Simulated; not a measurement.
# Polymorphs of PdPt₂

Computed with DFT PBE, scalar-relativistic, plane waves, PAW. All cells share a 420 eV cutoff and Γ-centred k meshes spaced at most about 0.3 Å⁻¹ (about 0.25 or finer for metals, 2π included). Cells run with spin keep no moment; the others have no spin polarisation.

The zero of energy is the elements' standard structures at the same level; no fitted shifts are applied.

All energies are static (0 K, no zero-point motion). Only the structures computed here compete, so a lower one can exist. Spin–orbit coupling, which can matter for Pt, is left out.

Invented guesses were relaxed alike, and ends that match in structure were merged. ΔE counts from the first row. Coordination counts all near atoms (those within 1.25 times the shortest distance at each site; a plus sign parts nearer from farther groups). The ends were matched against large subsets of the Crystallography Open Database and the Materials Project, so a missing match doesn't prove that a structure is unreported.

| # | reached from | type and space group | atoms | Å³/atom | coordination | ΔE (meV/atom) | gap on mesh (eV) | in databases |
| --- | --- | --- | --- | --- | --- | --- | --- | --- |
| 1 | NbAu2 type (P6/mmm) | P6/mmm (No. 191) | 3 | 15.9 | Pd 14, Pt 11 | 0 | 0.00 | no match |
| 2 | Ga2Cu type (P4/mmm) | P4/mmm (No. 123) | 3 | 16.4 | Pd 12, Pt 9 | 58 | 0.00 | no match |
| 3 | YPt2 type (Fd-3m) | cubic Laves (C15), Fd-3m (No. 227) | 6 | 16.8 | Pd 16, Pt 6+6 | 99 | 0.00 | no match |
| 4 | Al2Pt type (Fm-3m) | fluorite, Fm-3m (No. 225) | 3 | 18.3 | Pd 8, Pt 4+6 | 422 | 0.00 | no match |
| 5 | random cell | P4/mmm (No. 123) | 3 | 22.4 | Pd 6, Pt 4 | 979 | 0.00 | no match |

The lowest: Space group P6/mmm (No. 191), hexagonal, a = 4.507 Å, c = 2.716 Å. Pd is surrounded by 2 Pd at 2.72 Å and 12 Pt at 2.94 Å; Pt is surrounded by 5 Pt at 2.60–2.72 Å and 6 Pd at 2.94 Å. Its energy over the elements is +0.08 eV/atom. The separate elements lie lower, so it is unstable against them. An observed structure of this formula, if there is one, may be missing.

```cif
data_structure
_symmetry_space_group_name_H-M 'P 1'
_symmetry_Int_Tables_number 1
_cell_length_a 4.5070
_cell_length_b 4.5070
_cell_length_c 2.7159
_cell_angle_alpha 90.000
_cell_angle_beta 90.000
_cell_angle_gamma 120.000
_cell_volume 47.78
loop_
_atom_site_label
_atom_site_type_symbol
_atom_site_fract_x
_atom_site_fract_y
_atom_site_fract_z
_atom_site_occupancy
Pd1 Pd 0.00000 0.00000 0.00000 1
Pt1 Pt 0.33333 0.66667 0.50000 1
Pt2 Pt 0.66667 0.33333 0.50000 1
```

The second: Space group P4/mmm (No. 123), tetragonal, a = 2.721 Å, c = 6.646 Å. Pd has 4 Pd at 2.72 Å and 8 Pt at 2.80 Å; Pt has 1 Pt at 2.57 Å, 4 Pt at 2.72 Å and 4 Pd at 2.80 Å. Counting all near atoms, the first has Pd 14, Pt 11 and the second has Pd 12, Pt 9. Cells relaxed within their symmetry can be saddle points.

```xyz
3
Lattice="2.7207 0.0000 0.0000 0.0000 2.7207 0.0000 0.0000 0.0000 6.6463" Properties=species:S:1:pos:R:3 pbc="T T T"
Pd    0.0000    0.0000    0.0000
Pt    1.3603    1.3603    2.0406
Pt    1.3603    1.3603    4.6057
```

Some types were kept out of the candidates beforehand, so the set may lack a known form.
